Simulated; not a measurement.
All numbers below come from DFT PBE, scalar-relativistic, plane waves, PAW. All cells share a 420 eV cutoff and Γ-centred k meshes spaced at most about 0.3 Å⁻¹ (about 0.25 or finer for metals, 2π included). No spin polarisation.

Each guess is relaxed in cell and atoms at zero pressure, on a coarse mesh first where it starts far from rest and then on a converged one. The steps can't lower the symmetry of the start, but it can rise. Energies are static (0 K, no zero-point motion).

Two unrelaxed guesses for Mg3TlF:

Guess 1.

```
Mg Tl F
1.0
     4.75659    0.00000    0.00000
     0.00000    4.75659    0.00000
     0.00000    0.00000    4.75659
Mg Tl F
3 1 1
Cartesian
  2.3783 0.0000 0.0000
  0.0000 2.3783 0.0000
  0.0000 0.0000 2.3783
  0.0000 0.0000 0.0000
  2.3783 2.3783 2.3783
```

Guess 2.

```
Mg Tl F
1.0
     4.66525    0.00000    0.00000
     0.00000    4.66525    0.00000
     0.00000    0.00000    4.66525
Mg Tl F
3 1 1
Direct
  0.00000 0.50000 0.50000
  0.50000 0.00000 0.50000
  0.50000 0.50000 0.00000
  0.00000 0.00000 0.00000
  0.50000 0.50000 0.50000
```

**Question.** Which guess leads to the lower structure, and by how much?

**Answer.** Guess 2 ends lower, by 0.54 eV/atom. Guess 1: Pm-3m at 21.5 Å³/atom → Pm-3m (antiperovskite type) at 30.0 Å³/atom; Guess 2: Pm-3m at 20.3 Å³/atom → Pm-3m (antiperovskite type) at 19.7 Å³/atom. Counting Mg or Tl atoms around F (for each partner element, those within 1.25 times its shortest distance or 1.15 times the sum of covalent radii, where it is the nearest in units of that sum or under 1.3; the shortest distance is added where it is long for a bond), the end of guess 1 has F 12 from 3.8 Å and the end of guess 2 has F 6. End of guess 1. Conventional cell: a = 5.316 Å. Around Mg lie 2 Tl at 2.66 Å, 4 F at 3.76 Å and 8 Mg at 3.76 Å; Tl has 6 Mg at 2.66 Å; F is surrounded by 12 Mg at 3.76 Å (long contacts). End of guess 2. Conventional cell: a = 4.616 Å. Mg has 2 F at 2.31 Å, 4 Tl at 3.26 Å and 8 Mg at 3.26 Å; around Tl lie 12 Mg at 3.26 Å; F is surrounded by 6 Mg at 2.31 Å.

Ends held by symmetry can be saddle points. These runs have no spin–orbit coupling, which can matter for Tl.
